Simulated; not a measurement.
Computed with an electronic-structure code (plane waves, PAW, 600 eV cutoff): PBE, scalar-relativistic, no spin polarisation, Γ-centred 10×10×6 mesh, 0.05 eV Gaussian smearing; PAW files: the program's generated set soft_2.

The calculation on XGaGeH, where X is one element, gave:

```yaml
Space_group: P3m1 (No. 156)
Conventional_cell: a = 4.429 Å, b = 4.429 Å, c = 5.455 Å, α = 90.00°, β = 90.00°, γ = 120.00°
Volume: 23.17 Å³/atom
Band_gap: zero (semimetal)
Density_of_states_at_the_Fermi_level: about 0 states/(eV·atom) (so small a value isn't resolved on this mesh)
Bader_charges: X 1.27; Ga 0.20; Ge -0.91; H -0.57 e
Formation_energy_from_the_elements_0_K_uncorrected: -0.42 eV/atom
Bulk_modulus_Birch–Murnaghan: 39 GPa
Pressure_derivative_B0′: 4.3
```

Sites: X on 1b, Ga on 1a, Ge on 1c, H on 1a.

Task: Which element is X?
A. Th
B. Fr
C. Ra
D. Ac

Result: C. X is Ra, so the compound is RaGaGeH.

The cell came from substitution into a structure type; whether the compound takes it is for experiment to say.

For elements this heavy, spin–orbit coupling would shift levels and gaps; it isn't included here. At this volume the filled and empty bands only touch, so this is a zero-gap semimetal rather than a metal, and a semilocal functional can cause such a touching.

Wall-clock times with 4 atoms in the input, where recorded: PBE fixed-volume relaxation (7 runs), 78 s to 1.8 min each; PBE single point, 1.9 min. They ran on 2 threads of Arm Neoverse V2. The times give a sense of scale, and aren't a controlled comparison. The hosts were shared, so the times are rough. The program was a development build.
